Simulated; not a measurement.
Phonon spectrum of TlCl

Theory: DFT PBE, scalar-relativistic, plane waves, PAW. Plane waves to 420 eV; Γ-centred k mesh 6×6×4; fixed occupations. No spin polarisation. Phonons by linear response, acoustic sum rule imposed.

Equilibrium structure at this level:
```xyz
4
Lattice="4.4843 0.0000 0.0000 -2.2422 3.8835 0.0000 0.0000 0.0000 7.9504" Properties=species:S:1:pos:R:3 pbc="T T T"
Tl    2.2422    1.2945    1.9876
Tl    0.0000    2.5890    5.9628
Cl    0.0000    0.0000    0.0000
Cl    0.0000    0.0000    3.9752
```

It was reached by relaxing an invented guess, and it needn't be the stable form of this composition. Spin–orbit coupling is left out, which matters for heavy elements. The q mesh is coarse, so values between its points are rough. Modes under 40 cm⁻¹ are poorly fixed.

Force constants from linear response on a 2×2×1 q mesh.

Path: Γ–M–K–Γ–A–L–H–A | L–M | H–K. Only the points of the 2×2×1 mesh were computed; the rest is interpolation, which is rough on so few points. On the mesh no mode is imaginary. Distance along the path (Å⁻¹), then the branches (cm⁻¹, negative for imaginary; the LO field is included):
```
0.000  0 0 0 30 30 53 66 72 76 76 145 157
0.202  11 12 22 30 33 58 61 70 76 78 142 150
0.405  19 19 29 38 41 50 62 65 80 83 122 145
0.607  21 24 31 39 40 54 56 59 87 89 97 142
0.809  21 30 31 32 39 51 56 60 84 89 93 142
0.926  26 30 31 31 40 54 58 61 85 88 92 138
1.042  29 29 30 35 42 56 61 71 85 87 91 129
1.159  27 28 29 42 43 53 70 81 84 89 91 114
1.276  27 28 28 44 44 52 77 77 87 96 97 97
1.510  26 29 35 38 41 52 67 71 75 91 108 119
1.743  21 26 32 34 44 47 63 68 73 87 126 134
1.977  13 13 25 30 32 59 59 69 76 79 142 147
2.210  0 0 0 30 30 53 66 72 76 76 145 157
2.260  3 3 6 30 30 65 72 72 76 76 157 158
2.358  9 9 19 29 29 63 72 72 75 75 157 158
2.457  14 14 27 27 31 58 73 73 75 75 157 158
2.556  20 20 24 24 41 50 74 74 74 74 157 158
2.706  22 22 23 23 46 46 74 74 75 75 155 155
2.909  25 25 29 29 43 43 74 74 81 81 140 140
3.111  28 28 29 29 47 47 73 73 86 86 122 122
3.313  26 26 30 30 53 53 73 73 89 89 108 108
3.473  26 26 30 30 53 53 74 74 90 90 106 106
3.589  26 26 33 33 52 52 76 76 90 90 103 103
3.706  25 25 37 37 50 50 79 79 90 90 98 98
3.823  25 25 41 41 47 47 84 84 89 89 94 94
3.998  25 25 40 40 48 48 82 82 90 90 96 96
4.231  28 28 33 33 47 47 75 75 88 88 114 114
4.465  26 26 29 29 43 43 74 74 82 82 136 136
4.699  22 22 23 23 45 45 74 74 75 75 154 154
4.815  26 26 30 30 54 54 73 73 90 90 106 106
4.914  26 28 28 31 50 56 67 80 88 88 92 121
5.013  26 26 29 32 46 58 61 71 85 86 92 132
5.112  23 29 30 32 42 57 58 60 84 88 93 139
5.210  21 30 31 32 39 51 56 60 84 89 93 142
5.260  25 25 40 44 46 46 85 85 89 89 92 94
5.359  26 26 34 46 46 48 81 81 90 92 92 95
5.457  27 27 30 45 45 50 79 79 89 95 95 95
5.556  27 28 28 44 44 52 77 77 88 96 97 97
```

Cost: the PBE phonon run behind this took 3.8 min on one thread of Intel Xeon Platinum 8488C (Sapphire Rapids), with a peak memory of 1.1 GiB. The command was `dft run input.yaml --threads 1 --pin off --max-ram 3072MiB --backend cpu --events-out ev --progress --plain --runs-dir out`. The host was shared, so the time is rough. The program was a development build.
